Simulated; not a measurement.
How far is this TaN from the hull?

Computed with an electronic-structure code, DFT PBE, scalar-relativistic, plane waves, PAW. Settings: cutoff 420 eV, Γ-centred meshes spaced at most about 0.3 Å⁻¹, and about 0.25 Å⁻¹ or finer for metals (2π included), Gaussian smearing. No spin polarisation.

Formation energies are uncorrected and refer to the elements' standard structures at the same level (N₂ as a molecule).

Temperature and zero-point effects are left out. These runs have no spin–orbit coupling, which can matter for Ta.

The competitors are the elements and 7 reference phases of this chemical system (from databases or known types: Ta2N, Ta3N, Ta3N5, Ta4N3, Ta4N5, Ta5N6, TaN), relaxed at the same level; other known phases may be missing.

The candidate was reached from: TaN type (P6/mmm) distorted into a subgroup, changed on relaxing.

```xyz
6
Lattice="5.2639 0.0000 0.0000 -2.6320 4.5587 0.0000 0.0000 0.0000 2.9218" Properties=species:S:1:pos:R:3 pbc="T T T"
Ta    0.0000    0.0000    0.0000
Ta    0.0000    3.0391    1.4609
Ta    2.6320    1.5196    1.4609
N     2.6320    0.0000    0.0000
N     1.3160    2.2794    0.0000
N    -1.3160    2.2794    0.0000
```

Q: Where does it stand against these competitors?

A: Not the lowest form: another structure of the same formula lies lower. Its formation energy is -0.716 eV/atom. The lowest competing phase at this composition is this:

| phase | space group | source | share of atoms | ΔE_f (eV/atom) |
| --- | --- | --- | --- | --- |
| TaN | P-62m (No. 189) | Materials Project | 1.0000 | -1.164 |

The candidate lies 0.45 eV/atom above this phase. The same end was reached from a cell as deposited in COD. A listed cell this far over the hull points to a high-pressure or hypothetical entry, or to an error of the functional.
